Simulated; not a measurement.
input.yaml

```yaml
crystal:
  lattice:
    - [3.2045059552, 0.0, 0.0]
    - [-1.6022529776, 2.7751835638, 0.0]
    - [0.0, 0.0, 5.0738215932]
  atoms:
    - { symbol: Hf, position: [0.3333333333, 0.6666666667, 0.25] }
    - { symbol: Hf, position: [0.6666666667, 0.3333333333, 0.75] }
hamiltonian:
  xc: pbe
  pseudopotentials:
    kind: paw
    paw:
      Hf: "pseudopotentials/Hf.paw"
basis:
  ecutwfc: 200
  fft_grid_basis: typed
kpoints:
  mp_grid: { grid: [11, 11, 6], shift: [0, 0, 0] }
magnetization:
  spin_polarized: false
scf:
  occupations: { method: fermi_dirac, width: 0.1 }
  lower_state_search: "off"
output:
  stress: true
```

and its output:

```
Warning: basis.ecutwfc = 200 eV is below the records' recommended 420 eV, and the density's cutoff is lower with it unless basis.ecutrho_ratio is high enough to keep the records' density cutoff: compare with a run at a higher cutoff
Warning: basis.ecutrho_ratio 4 (ecutrho = 800 eV, dense FFT grid 15×15×24): the grid does not resolve the core-correction charge of Hf (measure 0.25 e/Å^2.5); warned from 0.08. The energy and each atom's force then go with where the atoms sit on the grid: on a 12-atom cubic HfO2 cell under PBE a rigid shift of all atoms moved the force on Hf by 0.18 eV/Å at 0.48, by 0.036 at 0.24 and by 0.007 at 0.11. If this deck is also warned that a cutoff or its ratio is below what is recommended, mend that before anything below. First try basis.xc_grid, which is 1 on this run (the dense grid itself), where it is not refused (2, then 3). Above 1 the core-correction charge is laid on the exchange–correlation grid, and this warning is never given, whether or not the level is enough: its absence clears nothing. Test the level that you keep as below, above all under a meta-GGA. That key's page has a check by the forces of two runs, which can only reject a level. A larger basis.ecutrho_ratio can raise measure and error alike: a --dry-run at basis.xc_grid: 1 prints this line at no cost. To test a result, follow "To test a result" on basis.ecutrho_ratio's page in the input reference, which also says what the measure is; its shift on this grid is (0.009524, 0.019048, 0.017857), in fractions of the lattice vectors of the cell that is solved
Engine: dft, x86_64-unknown-linux-gnu
Pseudopotentials: kind: paw
Pseudopotential: Hf, paw, valence charge 26, recommended cutoff 420 eV (normal) 
Functional definition: PBE
  parameter kappa = 0.804
  parameter beta = 0.06672455060314922
  exchange = pbe_x(kappa = kappa, mu = beta*pi^2/3)
  correlation = pbe_c(beta = beta)
Crystal: 2 atoms, lattice volume = 45.122 Å³
Basis set: ecut = 200 eV, 299 PW (Γ)
Bands: 32, of which v1, the nominal top of the filled ones, is band 26 counted from 1 (25 counted from 0)
Symmetry: 24 space group operations
Space group: P63/mmc (ITA 194), of the structure as read, at distance tolerance 3.6e-5 Å
k-points: 64 of 726
Non-local potential: Hf, projectors of the file, l = 0: 3, l = 1: 2, l = 2: 2, l = 3: 3
PAW form: soft (Blöchl's): semilocal exchange-correlation on the pseudo side does not see the compensation charge
PAW one-centre angular grid: Hf, 590 points (default); XC on 64 Gauss nodes
Initial density: superposition of atomic densities (neutral atoms: chi_scale 0, normalization atom), corrected by the library's trained network
Initial wavefunctions: pseudopotential atomic-orbital guess
Functional: x = pbe(κ = 0.804, μ = 0.2195149727645171), c = pbe(β = 0.06672455060314922)
SCF iter   1: F=—  HF=-31434.559728 eV  |F-HF|=—  |Δ(HF+E_count)|=         —  Δρ=5.29e-2  dr2=6.49e-1  ethr=1.77e-3  ⟨swp⟩=4.0  Hψ=6191  notcnv=0
SCF iter   2: F=—  HF=-31431.807509 eV  |F-HF|=—  |Δ(HF+E_count)|=    2.75e0  Δρ=1.17e-2  dr2=1.90e-2  ethr=1.25e-3  ⟨swp⟩=2.0  Hψ=4608  notcnv=0
SCF iter   3: F=—  HF=-31431.510505 eV  |F-HF|=—  |Δ(HF+E_count)|=   2.97e-1  Δρ=9.70e-3  dr2=4.34e-2  ethr=3.65e-5  ⟨swp⟩=2.0  Hψ=4128  notcnv=0
SCF iter   4: F=—  HF=-31431.494009 eV  |F-HF|=—  |Δ(HF+E_count)|=   1.65e-2  Δρ=2.03e-3  dr2=2.42e-3  ethr=3.65e-5  ⟨swp⟩=2.0  Hψ=3496  notcnv=0
SCF iter   5: F=—  HF=-31431.493438 eV  |F-HF|=—  |Δ(HF+E_count)|=   5.70e-4  Δρ=6.61e-4  dr2=8.36e-5  ethr=4.66e-6  ⟨swp⟩=2.0  Hψ=3721  notcnv=0
SCF iter   6: F=—  HF=-31431.493355 eV  |F-HF|=—  |Δ(HF+E_count)|=   8.33e-5  Δρ=8.73e-5  dr2=4.71e-6  ethr=1.61e-7  ⟨swp⟩=2.0  Hψ=3587  notcnv=0
SCF iter   7: F=—  HF=-31431.493354 eV  |F-HF|=—  |Δ(HF+E_count)|=   1.38e-6  Δρ=1.73e-5  dr2=1.89e-7  ethr=9.05e-9  ⟨swp⟩=2.0  Hψ=3525  notcnv=0
SCF iter   8: F=-31431.493353 eV  HF=-31431.493353 eV  |F-HF|=1.88e-9  |Δ(HF+E_count)|=   4.92e-8  Δρ=3.06e-6  dr2=5.27e-9  ethr=1.92e-10  ⟨swp⟩=3.0  Hψ=5646  notcnv=0
SCF 1 converged in 8 iterations: F = -31431.493353 eV  dr2 = 5.27e-9
SCF converged after 8 iterations
Free energy (F): -31431.493353 eV
Harris-Foulkes:  -31431.493353 eV  (|F-HF|=1.88e-9)
Internal energy: -31431.433952 eV  (E = F + TS)
E sigma→0 (E₀):  -31431.463653 eV
Entropy (-TS):   -0.059402 eV (-29.701 meV/atom)
Fermi energy:    19.528746 eV
--- Per-component energies (eV) ---
  E_band       = -125.781944
  E_kinetic    = 876.365524
  E_local      = -10185.144461  (includes V_loc(G=0)·N_el)
  E_nonlocal   = -2344.064562
  E_hartree    = 4784.476955
  E_xc         = -604.366057
  E_vxc        = -537.806088  (∫ρ·V_xc dr)
  E_paw        = -14010.616409  (= ΣΔE_a)
  E_vpaw       = 2495.911910  (= ΣTr[D̂ρ^β])
  E_aug_tail   = 0.000082  (compensation charges beyond the density's cutoff)
  E_ewald      = -9948.085023
  E_smearing   = -0.059402  (= −TS)
  E_closure    = -0.000000  (closes the sum)
  Σ components = -31431.493353   (vs F -31431.493353, Δ=0.00e0)
--- Stress (GPa, compression-positive) ---
       -2.987283       0.000000       0.000000
        0.000000      -2.987283       0.000000
        0.000000       0.000000       0.755639
  P = ⅓ Tr σ = -1.7396 GPa (-17.396 kbar)
```

Launched by

```sh
dft run input.yaml --threads 1 --pin off --max-ram 3584MiB --backend cpu --events-out ev --progress --plain --runs-dir out
```

On 1 thread of Intel(R) Xeon(R) Platinum 8259CL CPU @ 2.50GHz (Skylake/Cascade Lake) (shared host) this took about 2.9 s of wall time and 2.9 s of CPU time.
